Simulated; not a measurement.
Level of theory: DFT PBE, scalar-relativistic, plane waves, PAW. All cells share a 420 eV cutoff and Γ-centred k meshes spaced at most about 0.3 Å⁻¹ (about 0.25 or finer for metals, 2π included). No spin polarisation.

These are static total energies at zero pressure.

Question: Order these relaxed structures of In2Hg2IBr3 by energy, lowest first, with the energy over the lowest of them.
A.

```
In Hg I Br
1.0
     0.00000    7.62746    6.03998
     3.49172    0.00000    6.03998
     3.49172    7.62746    0.00000
In Hg I Br
2 2 1 3
Direct
  0.22759 0.22759 0.27241
  0.72759 0.72759 0.77241
  0.67471 0.29237 0.32529
  0.29237 0.67471 0.70763
  0.15498 0.15498 0.84502
  0.75173 0.33651 0.66349
  0.33651 0.75173 0.24827
  0.83452 0.83452 0.16548
```

B.

```
In Hg I Br
1.0
     5.70814    0.00000    0.00000
    -2.85407    4.94339    0.00000
     0.00000    0.00000    8.90879
In Hg I Br
2 2 1 3
Direct
  0.33333 0.66667 0.13209
  0.66667 0.33333 0.86791
  0.33333 0.66667 0.46383
  0.66667 0.33333 0.53617
  0.00000 0.00000 0.50000
  0.33333 0.66667 0.80920
  0.66667 0.33333 0.19080
  0.00000 0.00000 0.00000
```

C.

```
In Hg I Br
1.0
     4.35709    2.51557    7.99424
    -4.35709    2.51557    7.99424
     0.00000   -5.03114    7.99424
In Hg I Br
2 2 1 3
Direct
  0.87807 0.87807 0.87807
  0.12193 0.12193 0.12193
  0.66570 0.66570 0.66570
  0.33430 0.33430 0.33430
  0.00000 0.00000 0.00000
  0.00000 0.00000 0.50000
  0.50000 0.00000 0.00000
  0.00000 0.50000 0.00000
```

D.

```
In Hg I Br
1.0
     5.02260    0.00000    0.00000
     0.00000    5.02260    0.00000
     0.00000    0.00000   13.73852
In Hg I Br
2 2 1 3
Direct
  0.50000 0.50000 0.70647
  0.50000 0.50000 0.29353
  0.00000 0.00000 0.90660
  0.00000 0.00000 0.09340
  0.50000 0.50000 0.00000
  0.00000 0.00000 0.27989
  0.00000 0.00000 0.72011
  0.50000 0.50000 0.50000
```

E.

```
In Hg I Br
1.0
     4.26528    0.00000    0.00000
    -2.13264    3.69384    0.00000
     0.00000    0.00000   20.44474
In Hg I Br
2 2 1 3
Direct
  0.00000 0.00000 0.76516
  0.66667 0.33333 0.22668
  0.33333 0.66667 0.50278
  0.33333 0.66667 0.00006
  0.00000 0.00000 0.32259
  0.66667 0.33333 0.68206
  0.66667 0.33333 0.92446
  0.00000 0.00000 0.07620
```

Answer: C (0 meV/atom), D (25 meV/atom), A (37 meV/atom), E (62 meV/atom), B (75 meV/atom). Forms: C R-3m; D P4/mmm; A Fmm2; E P3m1; B P-3m1. All come from invented guesses.

The k mesh leaves some 4 meV/atom of noise in the energy of each metallic cell. Weakly bound directions are ill-defined at this level, which has no dispersion term (P4/mmm, Fmm2, P3m1), and this can change margins and order among such cells. Spin–orbit coupling, which can matter for Hg and I, is left out. Hg atoms have no neighbour within bonding distance in R-3m, P3m1, so such a cell has in effect fallen apart. Cells relaxed within their symmetry can be saddle points. Some candidate types were left out of the draw beforehand, so a known form may be missing.
